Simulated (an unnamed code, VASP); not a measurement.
# Co (twin(10-11) boundary in hcp Co): VASP beside the unnamed code

One calculation is typed for both programs; each brings its own data sets. How far apart do they land? Of the first pair: The structure shown is the start of the unnamed-code relaxation below; VASP solves that cell, so the two are compared at the walk's first step.

Main program and level: unnamed code; plane waves, with VASP 6.6.1 beside it; PBE.

**1. The starting structure**

The cell holds 20 atoms: 20 Co. Its edges and angles: a = 4.796 Å, b = 2.505 Å, c = 28.889 Å, α = 90.0°, β = 90.0°, γ = 74.9°. It derives from Co. As first built, before any earlier steps moved the atoms or strained the cell (in the runner's words): plane [1, 0, 1]; removed 2; opened 0. Vacuum lies along c.

**2. The unnamed code: relaxation, PBE**

The unnamed code runs on its PAW soft_1 files.

The two programs are compared at the cell with which this relaxation starts, whose forces are those of its first step.

input.yaml

```yaml
crystal:
  lattice:
    - [4.7957693491, 0.0, 0.0]
    - [0.6544340129, 2.4184179297, 0.0]
    - [0.0, 0.0, 28.8887866852]
  atoms:
    - { symbol: Co, position: [0.6287194994, 0.477306917, 0.1730775354], spin: 2.0 }
    - { symbol: Co, position: [0.0921061869, 0.7456135732, 0.1841352036], spin: 2.0 }
    - { symbol: Co, position: [0.4090396245, 0.0871468544, 0.2394235449], spin: 2.0 }
    - { symbol: Co, position: [0.8724263121, 0.3554535106, 0.2504812132], spin: 2.0 }
    - { symbol: Co, position: [0.1893597497, 0.6969867919, 0.3057695544], spin: 2.0 }
    - { symbol: Co, position: [0.6527464372, 0.965293448, 0.3168272227], spin: 2.0 }
    - { symbol: Co, position: [0.9696798748, 0.3068267293, 0.3721155639], spin: 2.0 }
    - { symbol: Co, position: [0.4330665624, 0.5751333854, 0.3831732322], spin: 2.0 }
    - { symbol: Co, position: [0.75, 0.9166666667, 0.4384615735], spin: 2.0 }
    - { symbol: Co, position: [0.2133866875, 0.1849733228, 0.4495192417], spin: 2.0 }
    - { symbol: Co, position: [0.4330665624, 0.5751333854, 0.5158652512], spin: 2.0 }
    - { symbol: Co, position: [0.9696798748, 0.3068267293, 0.5269229195], spin: 2.0 }
    - { symbol: Co, position: [0.6527464372, 0.965293448, 0.5822112607], spin: 2.0 }
    - { symbol: Co, position: [0.1893597497, 0.6969867919, 0.593268929], spin: 2.0 }
    - { symbol: Co, position: [0.8724263121, 0.3554535106, 0.6485572702], spin: 2.0 }
    - { symbol: Co, position: [0.4090396245, 0.0871468544, 0.6596149385], spin: 2.0 }
    - { symbol: Co, position: [0.0921061869, 0.7456135732, 0.7149032798], spin: 2.0 }
    - { symbol: Co, position: [0.6287194994, 0.477306917, 0.725960948], spin: 2.0 }
    - { symbol: Co, position: [0.3117860617, 0.1357736357, 0.7812492893], spin: 2.0 }
    - { symbol: Co, position: [0.8483993742, 0.8674669796, 0.7923069575], spin: 2.0 }
magnetization:
  spin_polarized: true
kpoints:
  mp_grid: { grid: [10, 10, 1] }
hamiltonian:
  xc: pbe
  pseudopotentials: { kind: paw, paw: { folder: soft_1 } }
scf:
  occupations: { method: fermi_dirac, width: 0.1 }
relax:
  f_tol: 0.03
  max_steps: 80
  constraints: [{ sites: [0, 1, 2, 3] }]
```

Launch:

```console
$ dft run input.yaml --threads 8 --pin off --max-ram 15360MiB --backend cpu --events-out ev --progress --plain --runs-dir out
```

Numbers of over 12 decimals in the logs are rounded to 6 here.

Log:

```text
Engine: dft, aarch64-unknown-linux-gnu
Pseudopotentials: kind: paw
Pseudopotential: Co, paw, valence charge 17, recommended cutoff 420 eV (normal), soft_1/Co.paw
Functional definition: PBE
  parameter kappa = 0.804
  parameter beta = 0.066725
  exchange = pbe_x(kappa = kappa, mu = beta*pi^2/3)
  correlation = pbe_c(beta = beta)
Crystal: 20 atoms, lattice volume = 335.057 Å³
Basis set: ecut = 420 eV, 6471 PW (Γ), exchange–correlation on 72×36×400 points (8 copies of the dense FFT grid, shifted against one another)
Bands: 228, of which v1, the nominal top of the filled ones, is band 170 counted from 1 (169 counted from 0)
Symmetry: 2 space group operations
Space group: Cm (ITA 8), of the structure as read, at distance tolerance 6.9e-5 Å
Magnetic group: BNS 8.32 (UNI 39), of the structure as read, at distance tolerance 6.9e-5 Å
k-points: 31 of 100 (time reversal used)
Non-local potential: Co, projectors of the file, l = 0: 3, l = 1: 2, l = 2: 3, l = 3: 1
PAW form: soft (Blöchl's): semilocal exchange-correlation on the pseudo side does not see the compensation charge
PAW one-centre angular grid: Co, 590 points (default); XC on 64 Gauss nodes
Initial density: superposition of atomic densities (neutral atoms: chi_scale 0, normalization atom)
Starting moments: Σ|m| = 40 μB on 20 of 20 sites
Initial wavefunctions: pseudopotential atomic-orbital guess
Functional: x = pbe(κ = 0.804, μ = 0.219515), c = pbe(β = 0.066725)
SCF iter   1: F=—  HF=-102511.606325 eV  |F-HF|=—  |Δ(HF+E_count)|=         —  Δρ=5.13e-2 (↑1.91e-2 ↓5.13e-2)  dr2=3.58e1  dr2_m=1.43e0  M=37.073 μB ∫|m|=38.461 μB  β_m=0.30  ethr=3.10e-3  ⟨swp⟩=6.3  Hψ=54991  notcnv=0  defer=1140
Mixer restart at iter 1: flushing history
preconditioner: auto → LDOS  [metal: Δε(μ)=0.001 eV  Ē_g=7.840 eV  σ=0.100 eV  W_gap=0.00  n_scr=100 (ndim 8)  ℏωp=27.2 eV  f_vac=0.290  D(μ)=21.39/eV (n_scr^D=246)]
spin=Collinear: LDOS preconditioning applied to the charge; magnetization (m = ρ↑ − ρ↓) channel mixes plain (no charge-response kernel on spin).
SCF iter   2: F=—  HF=-102506.263147 eV  |F-HF|=—  |Δ(HF+E_count)|=    5.34e0  Δρ=3.13e-2 (↑3.13e-2 ↓1.37e-2)  dr2=5.27e0  dr2_m=8.52e-1  M=36.462 μB ∫|m|=38.415 μB  β_m=0.30  ethr=3.10e-3  ⟨swp⟩=2.8  Hψ=23815  notcnv=0  defer=1592
SCF iter   3: F=—  HF=-102511.500916 eV  |F-HF|=—  |Δ(HF+E_count)|=    5.24e0  Δρ=1.82e-2 (↑1.82e-2 ↓9.13e-3)  dr2=1.93e0  dr2_m=3.09e-1  M=35.958 μB ∫|m|=38.178 μB  β_m=0.51  ethr=1.55e-3  ⟨swp⟩=2.5  Hψ=18716  notcnv=0  defer=1627
SCF iter   4: F=—  HF=-102518.143961 eV  |F-HF|=—  |Δ(HF+E_count)|=    6.64e0  Δρ=6.72e-3 (↑5.64e-3 ↓6.72e-3)  dr2=2.81e-1  dr2_m=2.27e-2  M=34.790 μB ∫|m|=37.798 μB  β_m=0.75  ethr=5.68e-4  ⟨swp⟩=2.8  Hψ=22321  notcnv=0  defer=1627
SCF iter   5: F=—  HF=-102519.389014 eV  |F-HF|=—  |Δ(HF+E_count)|=         —  Δρ=9.07e-3 (↑6.48e-3 ↓9.07e-3)  dr2=7.67e-1  dr2_m=4.31e-2  M=33.857 μB ∫|m|=37.154 μB  β_m=0.75  ethr=8.26e-5  ⟨swp⟩=2.3  Hψ=28100  notcnv=0  defer=1656
SCF iter   6: F=—  HF=-102519.136239 eV  |F-HF|=—  |Δ(HF+E_count)|=   2.53e-1  Δρ=8.58e-3 (↑8.58e-3 ↓6.26e-3)  dr2=4.96e-1  dr2_m=8.38e-3  M=33.635 μB ∫|m|=37.093 μB  β_m=0.63  ethr=8.26e-5  ⟨swp⟩=3.0  Hψ=28862  notcnv=0  defer=1719
SCF iter   7: F=—  HF=-102519.223363 eV  |F-HF|=—  |Δ(HF+E_count)|=   8.71e-2  Δρ=3.83e-3 (↑3.83e-3 ↓2.71e-3)  dr2=1.04e-1  dr2_m=4.09e-3  M=33.748 μB ∫|m|=37.084 μB  β_m=0.56  ethr=8.26e-5  ⟨swp⟩=2.1  Hψ=22409  notcnv=0  defer=1713
SCF iter   8: F=—  HF=-102519.234260 eV  |F-HF|=—  |Δ(HF+E_count)|=   1.09e-2  Δρ=1.25e-3 (↑1.25e-3 ↓5.91e-4)  dr2=9.32e-3  dr2_m=8.23e-4  M=33.836 μB ∫|m|=37.099 μB  β_m=0.53  ethr=3.07e-5  ⟨swp⟩=2.0  Hψ=20658  notcnv=0  defer=1713
SCF iter   9: F=—  HF=-102519.231742 eV  |F-HF|=—  |Δ(HF+E_count)|=   2.52e-3  Δρ=3.56e-4 (↑3.30e-4 ↓3.56e-4)  dr2=8.37e-4  dr2_m=1.78e-4  M=33.843 μB ∫|m|=37.101 μB  β_m=0.50  ethr=2.74e-6  ⟨swp⟩=2.5  Hψ=26756  notcnv=0  defer=1713
[...]
SCF 5 converged in 12 iterations: F = -102519.702899 eV  dr2 = 3.27e-8
relax step   5: F+E_penalty+E_count = -102519.70289871 eV  Δ(F+E_penalty+E_count) = +4.142e-4 eV  max|allowed force component| = 4.639e-2 eV/Å  Δτ_max = 0.0167 Å  (12 SCF iters, rejected (line search))
[...]
preconditioner: auto → LDOS  [metal: Δε(μ)=0.000 eV  Ē_g=7.934 eV  σ=0.100 eV  W_gap=0.00  n_scr=38 (ndim 8)  ℏωp=27.2 eV  f_vac=0.315  D(μ)=20.41/eV (n_scr^D=222)]
spin=Collinear: LDOS preconditioning applied to the charge; magnetization (m = ρ↑ − ρ↓) channel mixes plain (no charge-response kernel on spin).
SCF iter   2: F=—  HF=-102519.704077 eV  |F-HF|=—  |Δ(HF+E_count)|=   2.92e-4  Δρ=3.79e-4 (↑3.79e-4 ↓2.33e-4)  dr2=3.50e-3  dr2_m=9.98e-5  M=33.489 μB ∫|m|=36.658 μB  β_m=0.30  ethr=9.44e-7  ⟨swp⟩=2.1  Hψ=22743  notcnv=0  defer=1723
SCF iter   3: F=—  HF=-102519.703694 eV  |F-HF|=—  |Δ(HF+E_count)|=   3.82e-4  Δρ=2.27e-4 (↑2.27e-4 ↓1.58e-4)  dr2=2.04e-4  dr2_m=8.06e-5  M=33.488 μB ∫|m|=36.657 μB  β_m=0.42  ethr=9.44e-7  ⟨swp⟩=2.0  Hψ=17315  notcnv=0  defer=1723
SCF iter   4: F=—  HF=-102519.703801 eV  |F-HF|=—  |Δ(HF+E_count)|=   1.06e-4  Δρ=8.33e-5 (↑8.21e-5 ↓8.33e-5)  dr2=9.75e-5  dr2_m=1.75e-5  M=33.488 μB ∫|m|=36.656 μB  β_m=0.47  ethr=6.00e-8  ⟨swp⟩=2.0  Hψ=19795  notcnv=0  defer=1723
SCF iter   5: F=—  HF=-102519.703821 eV  |F-HF|=—  |Δ(HF+E_count)|=   1.99e-5  Δρ=5.77e-5 (↑3.49e-5 ↓5.77e-5)  dr2=8.32e-6  dr2_m=6.03e-6  M=33.487 μB ∫|m|=36.656 μB  β_m=0.59  ethr=2.87e-8  ⟨swp⟩=1.4  Hψ=14644  notcnv=0  defer=1723
SCF iter   6: F=—  HF=-102519.703827 eV  |F-HF|=—  |Δ(HF+E_count)|=   6.63e-6  Δρ=4.39e-5 (↑4.39e-5 ↓1.68e-5)  dr2=1.20e-5  dr2_m=2.06e-6  M=33.487 μB ∫|m|=36.655 μB  β_m=0.58  ethr=2.45e-9  ⟨swp⟩=2.8  Hψ=27654  notcnv=0  defer=1723
SCF iter   7: F=—  HF=-102519.703827 eV  |F-HF|=—  |Δ(HF+E_count)|=   5.75e-7  Δρ=1.38e-5 (↑1.38e-5 ↓1.04e-5)  dr2=8.77e-7  dr2_m=3.31e-7  M=33.486 μB ∫|m|=36.655 μB  β_m=0.63  ethr=2.45e-9  ⟨swp⟩=2.0  Hψ=19702  notcnv=0  defer=1723
SCF iter   8: F=—  HF=-102519.703827 eV  |F-HF|=—  |Δ(HF+E_count)|=   2.75e-8  Δρ=7.82e-6 (↑7.82e-6 ↓5.15e-6)  dr2=6.20e-7  dr2_m=5.43e-8  M=33.486 μB ∫|m|=36.655 μB  β_m=0.54  ethr=2.58e-10  ⟨swp⟩=2.9  Hψ=25779  notcnv=0  defer=1723
SCF iter   9: F=—  HF=-102519.703827 eV  |F-HF|=—  |Δ(HF+E_count)|=   7.70e-8  Δρ=3.01e-6 (↑3.01e-6 ↓1.67e-6)  dr2=1.09e-7  dr2_m=9.42e-9  M=33.486 μB ∫|m|=36.654 μB  β_m=0.53  ethr=1.82e-10  ⟨swp⟩=2.0  Hψ=19583  notcnv=0  defer=1723
SCF iter  10: F=—  HF=-102519.703827 eV  |F-HF|=—  |Δ(HF+E_count)|=   1.08e-8  Δρ=1.35e-6 (↑1.35e-6 ↓1.30e-6)  dr2=6.78e-9  dr2_m=4.21e-9  M=33.486 μB ∫|m|=36.654 μB  β_m=0.69  ethr=3.20e-11  ⟨swp⟩=2.2  Hψ=20325  notcnv=0  defer=1723
SCF iter  11: F=-102519.703827 eV  HF=-102519.703827 eV  |F-HF|=9.16e-8  |Δ(HF+E_count)|=   9.78e-9  Δρ=2.27e-6 (↑9.25e-7 ↓2.27e-6)  dr2=9.47e-8  dr2_m=2.15e-9  M=33.486 μB ∫|m|=36.654 μB  ethr=2.00e-12  ⟨swp⟩=1.5  Hψ=46584  notcnv=0
SCF 6 converged in 11 iterations: F = -102519.703827 eV  dr2 = 9.47e-8
relax step   6: F+E_penalty+E_count = -102519.70382664 eV  Δ(F+E_penalty+E_count) = -5.137e-4 eV  max|allowed force component| = 3.197e-3 eV/Å  Δτ_max = 0.0070 Å  (11 SCF iters, accepted)
SCF converged after 11 iterations
Magnetization: 33.4861 μB (186.7431 up, 153.2569 down)
Absolute magnetization: 36.6898 μB (∫|ρ↑−ρ↓|, with the PAW one-centre terms)
Spin contamination: 0.6251 ħ² per cell (⟨S²⟩ above its minimum at these occupations)
Per-site moments (μB) at R_I (Å): [(1.889689, 1.033141), (1.829286, 1.033141), (1.735024, 1.013871), (1.744170, 1.024640), (1.713761, 1.021074), (1.688779, 1.013871), (1.726343, 0.968322), (1.714570, 1.001197), (1.737970, 1.021950), (1.705765, 0.968322), (1.713862, 1.000830), (1.726623, 0.968472), (1.699671, 1.011689), (1.711183, 1.021606), (1.698353, 1.020976), (1.716027, 1.011689), (1.738247, 0.990503), (1.710873, 1.012073), (1.809393, 1.012073), (1.862867, 0.990503)]
Free energy (F): -102519.703827 eV
Harris-Foulkes:  -102519.703827 eV  (|F-HF|=9.16e-8)
Internal energy: -102519.019452 eV  (E = F + TS)
E sigma→0 (E₀):  -102519.361639 eV
Entropy (-TS):   -0.684375 eV (-34.219 meV/atom)
Fermi energy:    10.535798 eV
--- Per-component energies (eV) ---
  E_band       = -7644.523985
  E_kinetic    = 5821.744906
  E_local      = -569207.273038  (includes V_loc(G=0)·N_el)
  E_nonlocal   = 8694.020751
  E_hartree    = 280248.910524
  E_xc         = -1835.207757
  E_vxc        = -2361.282407  (∫ρ·V_xc dr)
  E_paw        = -31434.502091  (= ΣΔE_a)
  E_vpaw       = -11089.540476  (= ΣTr[D̂ρ^β])
  E_aug_tail   = -0.000137  (compensation charges beyond the density's cutoff)
  E_ewald      = 205193.287390
  E_smearing   = -0.684375  (= −TS)
  E_closure    = -0.000000  (closes the sum)
  Σ components = -102519.703827   (vs F -102519.703827, Δ=0.00e0)
--- Forces (eV/Å), atoms counted from 1 ---
  atom   1  Co    -0.03952899     0.01069671     0.46076168
  atom   2  Co     0.11269386    -0.03049543     0.24696745
  atom   3  Co    -0.04216751     0.01141071    -0.32485214
  atom   4  Co    -0.03301227     0.00893326    -0.38837334
  atom   5  Co    -0.00057726     0.00015621     0.00147900
  atom   6  Co     0.00319690    -0.00086509     0.00016753
  atom   7  Co     0.00038468    -0.00010410    -0.00160178
  atom   8  Co     0.00040701    -0.00011014     0.00045484
  atom   9  Co     0.00001170    -0.00000317    -0.00086362
  atom  10  Co    -0.00130387     0.00035283     0.00135712
  atom  11  Co     0.00073581    -0.00019911    -0.00299990
  atom  12  Co     0.00051832    -0.00014026     0.00017937
  atom  13  Co    -0.00050733     0.00013728     0.00182047
  atom  14  Co    -0.00046638     0.00012620     0.00303435
  atom  15  Co     0.00095242    -0.00025773    -0.00044282
  atom  16  Co    -0.00096212     0.00026035     0.00173093
  atom  17  Co     0.00136320    -0.00036889    -0.00046453
  atom  18  Co     0.00027929    -0.00007558     0.00079988
  atom  19  Co    -0.00085177     0.00023049     0.00074613
  atom  20  Co    -0.00116498     0.00031525     0.00001914
  max |Σ_I F_I| component: 8.02e-5 eV/Å
--- Relaxed structure (6 steps of the walk, 5 accepted, 0 SCFs on fresh bases) ---
  F+E_penalty+E_count = -102519.70382664 eV   max|allowed force component| = 3.197e-3 eV/Å
  atoms:
    - { symbol: Co, position: [0.628719, 0.477307, 0.173078] }
    - { symbol: Co, position: [0.092106, 0.745614, 0.184135] }
    - { symbol: Co, position: [0.409040, 0.087147, 0.239424] }
    - { symbol: Co, position: [0.8724263121, 0.355454, 0.2504812132] }
    - { symbol: Co, position: [0.185857, 0.698738, 0.305601] }
    - { symbol: Co, position: [0.647765, 0.967784, 0.315419] }
    - { symbol: Co, position: [0.957444, 0.312945, 0.370965] }
    - { symbol: Co, position: [0.436193, 0.573570, 0.381316] }
    - { symbol: Co, position: [0.734120, 0.924606, 0.442402] }
    - { symbol: Co, position: [0.198949, 0.192192, 0.442416] }
    - { symbol: Co, position: [0.436303, 0.573515, 0.503462] }
    - { symbol: Co, position: [0.957164, 0.313085, 0.513857] }
    - { symbol: Co, position: [0.648204, 0.967565, 0.569401] }
    - { symbol: Co, position: [0.185572, 0.698880, 0.579194] }
    - { symbol: Co, position: [0.872859, 0.355237, 0.634426] }
    - { symbol: Co, position: [0.409080, 0.087127, 0.645159] }
    - { symbol: Co, position: [0.094195, 0.744569, 0.700490] }
    - { symbol: Co, position: [0.631161, 0.476086, 0.710848] }
    - { symbol: Co, position: [0.323337, 0.129998, 0.764696] }
    - { symbol: Co, position: [0.856604, 0.863365, 0.774377] }
```

It took 24 min on 8 threads of Arm Neoverse N1, shared host; peak memory 5 GiB.

In the SCF lines HF is the Harris–Foulkes energy and dr2 the Hartree energy of the density residual, in eV; the loop may stop once dr2 is under the threshold and the program's other checks hold. Hψ counts applications of the Hamiltonian.

(Continued in part 2 of 3.)

[Lines on the potential files, build, host, timing and source positions are cut from VASP's logs without a mark.]

[Logs are printed without paths, hosts, clocks, repeated set-up lines and the standing remarks that a program may print on its own settings, such as how far it seeks lower states.]

[Hosts, paths, dates, database ids (printed as entryN), source tags and the programs' standing remarks are cut or masked in the printed files.]

[VASP runs that did not converge can be left out without a line of their own.]
